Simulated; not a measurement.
This guess for Cu3Sn2 is about to be relaxed.

```cif
data_structure
_symmetry_space_group_name_H-M 'P-3m1'
_symmetry_Int_Tables_number 164
_cell_length_a 3.0063
_cell_length_b 3.0063
_cell_length_c 24.1401
_cell_angle_alpha 90.000
_cell_angle_beta 90.000
_cell_angle_gamma 120.000
_cell_volume 188.94
loop_
_atom_site_label
_atom_site_type_symbol
_atom_site_symmetry_multiplicity
_atom_site_Wyckoff_symbol
_atom_site_fract_x
_atom_site_fract_y
_atom_site_fract_z
_atom_site_occupancy
Cu1 Cu 2 d 0.33333 0.66667 0.95000 1
Cu2 Cu 2 d 0.33333 0.66667 0.15000 1
Cu3 Cu 2 d 0.33333 0.66667 0.35000 1
Sn1 Sn 2 d 0.33333 0.66667 0.55000 1
Sn2 Sn 2 d 0.33333 0.66667 0.75000 1
```

Theory: DFT PBE, scalar-relativistic, plane waves, PAW. Cutoff 420 eV, Gaussian smearing, Γ-centred meshes. Cell and atoms relax first on a coarse mesh and then on a finer one. In between, the cell is made exact in the group found at 0.06 Å. In metals the finer mesh still leaves noise of several meV/atom or more. The steps can't lower the symmetry of their start. No spin polarisation.

A guess keeps its type if space group and coordination stay and the shape of the cell changes little (axis ratios within about 15 %, angles within 6°); the volume may change.

Question: Does it keep its structure type, or change into something else?

Answer: It doesn't keep its type. The symmetry stays P-3m1 (No. 164). The volume per atom grows by 3.9 %, from 18.9 to 19.6 Å³. The shortest distance goes from 2.97 Å (Cu–Sn, Cu–Cu and Sn–Sn) to 2.47 Å (Cu–Cu). The ratio c/a of the conventional cell changes by a factor of 0.56. Counting neighbours within 15 % of an atom's shortest distance, the start has Cu 12, Sn 12 and the end Cu 6/7/8, Sn 3/7. In detail, at the end Cu on its first site has 7 Cu at 2.47–2.52 Å and 1 Sn at 2.84 Å; Cu on its second site is surrounded by 4 Cu at 2.47–2.52 Å and 3 Sn at 2.66 Å; Sn on its first site has 3 Cu at 2.76 Å; 2 more sites not described.

```
CELL_PARAMETERS angstrom
3.69858 0.00000 0.00000
-1.84929 3.20306 0.00000
0.00000 0.00000 16.56318
ATOMIC_POSITIONS crystal
Cu 0.33333 0.66667 0.96142
Cu 0.33333 0.66667 0.11387
Cu 0.33333 0.66667 0.30994
Cu 0.66667 0.33333 0.03858
Cu 0.66667 0.33333 0.69006
Cu 0.66667 0.33333 0.88613
Sn 0.33333 0.66667 0.58487
Sn 0.33333 0.66667 0.78998
Sn 0.66667 0.33333 0.21002
Sn 0.66667 0.33333 0.41513
```

The last run used a 12×12×4 mesh (in the run's order of axes) for its 10-atom cell and Gaussian smearing of 0.10 eV. Symmetry constrained the relaxation, so the result can be a saddle point. Another cell of Cu3Sn2 relaxed alike, in C2/m, lies 69 meV/atom lower, so this cell isn't the stable form at this level.

In counts of neighbours, a slash parts the counts of unlike sites.

Wall-clock times, where recorded: PBE single point (10 atoms), 4.7 s; PBE cell relaxation (4 runs, 5 to 10 atoms), 60 s to 9 min each. They ran on one thread of Intel Xeon 6975P-C (Granite Rapids). Launch command: `dft run input.yaml --threads 1 --pin off --max-ram 2560MiB --backend cpu --events-out ev --progress --plain --runs-dir out`. This isn't a like-for-like benchmark. The hosts were shared, and the program was a development build.
